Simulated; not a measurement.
AlIn2Sb3 as one 6-atom ordering (P3m1) on the zincblende lattice, relaxed with r2SCAN. The symmetry is P3m1 (No. 156, trigonal); a = 4.545 Å, c = 11.131 Å in the conventional setting, 33.19 Å³ an atom. Around Al lie 4 Sb at 2.67–2.74 Å; around In lie 4 Sb at 2.81–2.84 Å; around In lie 4 Sb at 2.81–2.82 Å; around Sb lie 3 Al at 2.74 Å and 1 In at 2.84 Å; around Sb lie 4 In at 2.81–2.82 Å; around Sb lie 1 Al at 2.67 Å and 3 In at 2.81 Å.

```yaml
crystal:
  lattice:
    - [4.54529, 0.00000, 0.00000]
    - [-2.27264, 3.93633, 0.00000]
    - [0.00000, 0.00000, 11.13113]
  atoms:
    - { symbol: Al, position: [0.00000, 0.00000, 0.99942] }
    - { symbol: In, position: [0.66667, 0.33333, 0.67232] }
    - { symbol: In, position: [0.33333, 0.66667, 0.32892] }
    - { symbol: Sb, position: [0.66667, 0.33333, 0.92759] }
    - { symbol: Sb, position: [0.33333, 0.66667, 0.58264] }
    - { symbol: Sb, position: [0.00000, 0.00000, 0.23911] }
```

The questions ask for values computed with an electronic-structure code on this geometry. Non-magnetic throughout. Whether this structure exists isn't addressed.

Given (6×6×2 mesh): The PBE gap is direct at Γ: 0.10 eV.

Q: What does r2SCAN give for the gap (6×6×2 mesh)?

A: The r2SCAN gap is direct at Γ: 0.55 eV. The gap differs by +0.45 eV from PBE's.

Q: Estimate the gap with HSE06 on 6×6×2.

A: With HSE06 the gap is 0.78 eV and direct, at Γ. The gap differs by +0.68 eV from PBE's.

Q: Roughly how does the cost of the HSE06 run (6×6×2) compare with r2SCAN's (6×6×2)?

A: About 26 times as much (9 core-minutes against 22 core-seconds, on 4 threads of Intel(R) Xeon(R) Platinum 8488C (Sapphire Rapids) (shared host)).

Q: What do these levels agree on?

A: r2SCAN covers 67 % of the step from PBE to HSE06. Among these functionals the gap stays direct.

Gaps or overlaps of about a tenth of an eV are at the limit of these meshes: between the points read a gap can be smaller or closed.

The meshes of the hybrids are coarse, so their gaps aren't converged to the digits shown.

Gaps under 0.1 eV (PBE) can't be told from a closed one: the bands may be in normal order or already inverted, which a gap's size doesn't show.
